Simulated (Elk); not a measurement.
## Band table of Re (bcc type), speed of light × 0.85

```
Re
1.0
    -1.53013    1.53013    1.53013
     1.53013   -1.53013    1.53013
     1.53013    1.53013   -1.53013
Re
1
Cartesian
  0.0000 0.0000 0.0000
```

This is a prototype cell at a chosen volume, and whether it is the ground state is a separate question.

All numbers are LDA results (scalar-relativistic) from Elk 11.2.3 (with local patches), with a Γ-centred 18×18×18 k mesh, Fermi–Dirac smearing of 0.082 eV, R·Kmax = 7.5, lmax = 8, sphere radii Re 2.38 bohr, no spin polarisation. Methods: all-electron APW+lo with Dirac cores.

This run: bcc, speed of light scaled by 0.85.

The speed of light is scaled for the sake of the experiment; factors under 1 make relativity stronger than in nature.

Spin–orbit coupling is left out of the bands (the Dirac cores keep it), which matters for the heavy atoms. Elk's basis wasn't converged run by run.

Path points, in fractions of the reciprocal vectors: Γ (0.000, 0.000, 0.000), H (0.500, -0.500, 0.500), N (0.000, 0.000, 0.500), P (0.250, 0.250, 0.250). The distance column jumps between branches of the path. Levels in eV from the Fermi level; bands 12 to 17, counted from the lowest band of the run. The gap is zero.

```
# k(1/Å) point b12 b13 b14 b15 b16 b17
0.000 Γ -12.39 -2.78 -2.78 -2.78 0.83 0.83
0.293 - -11.85 -2.80 -2.80 -2.54 0.12 1.09
0.587 - -10.38 -2.77 -2.77 -1.85 -1.55 1.67
0.880 - -8.34 -3.43 -2.39 -2.39 -0.74 1.97
1.173 - -6.57 -5.11 -1.45 -1.45 0.66 1.77
1.467 - -6.39 -6.31 0.12 0.12 2.20 2.85
1.760 - -7.18 -7.07 2.27 2.27 3.42 5.54
2.053 H -7.45 -7.45 3.91 3.91 3.91 7.51
2.344 - -7.17 -7.08 1.90 1.97 4.01 7.41
2.634 - -6.58 -6.00 -0.93 -0.76 4.24 6.88
2.924 - -6.77 -4.30 -3.20 -1.54 4.56 5.52
3.215 - -7.79 -4.67 -2.18 -0.30 3.41 4.82
3.505 N -8.25 -5.17 -0.51 0.63 1.72 4.93
3.795 - -8.31 -4.98 -1.95 0.79 1.52 3.64
4.086 - -8.97 -4.46 -3.30 0.41 1.18 1.26
4.376 - -10.50 -3.73 -3.21 -0.87 0.10 0.95
4.666 - -11.87 -3.05 -2.85 -2.28 0.44 0.86
4.957 Γ -12.39 -2.78 -2.78 -2.78 0.83 0.83
5.253 - -11.85 -3.01 -3.01 -2.17 0.65 0.65
5.549 - -10.40 -3.71 -3.71 -0.38 0.57 0.57
5.846 - -8.40 -4.50 -4.50 0.89 0.89 2.49
6.142 - -6.26 -4.93 -4.93 1.36 1.36 5.94
6.438 - -4.88 -4.88 -4.56 1.75 1.75 5.61
6.735 P -4.49 -4.49 -4.49 1.89 1.89 4.10
7.031 - -5.68 -4.11 -4.11 1.72 1.72 4.88
7.328 - -6.14 -4.18 -4.18 1.41 1.41 6.01
7.624 - -5.10 -5.00 -5.00 1.50 1.50 6.95
7.920 - -6.18 -6.18 -2.52 2.19 2.19 7.70
8.217 - -7.11 -7.11 1.15 3.25 3.25 8.03
8.513 H -7.45 -7.45 3.91 3.91 3.91 7.51
10.291 P -4.49 -4.49 -4.49 1.89 1.89 4.10
10.548 - -5.26 -5.00 -3.64 1.66 1.86 4.95
10.804 - -6.70 -5.19 -2.46 1.19 1.80 6.76
11.061 - -7.84 -5.19 -1.18 0.79 1.74 5.79
11.318 N -8.25 -5.17 -0.51 0.63 1.72 4.93
```

The Elk run behind this needed 40 s of wall time on one thread of Arm Neoverse V1. Command: `OMP_NUM_THREADS=1 elk`. The host was shared with other jobs.
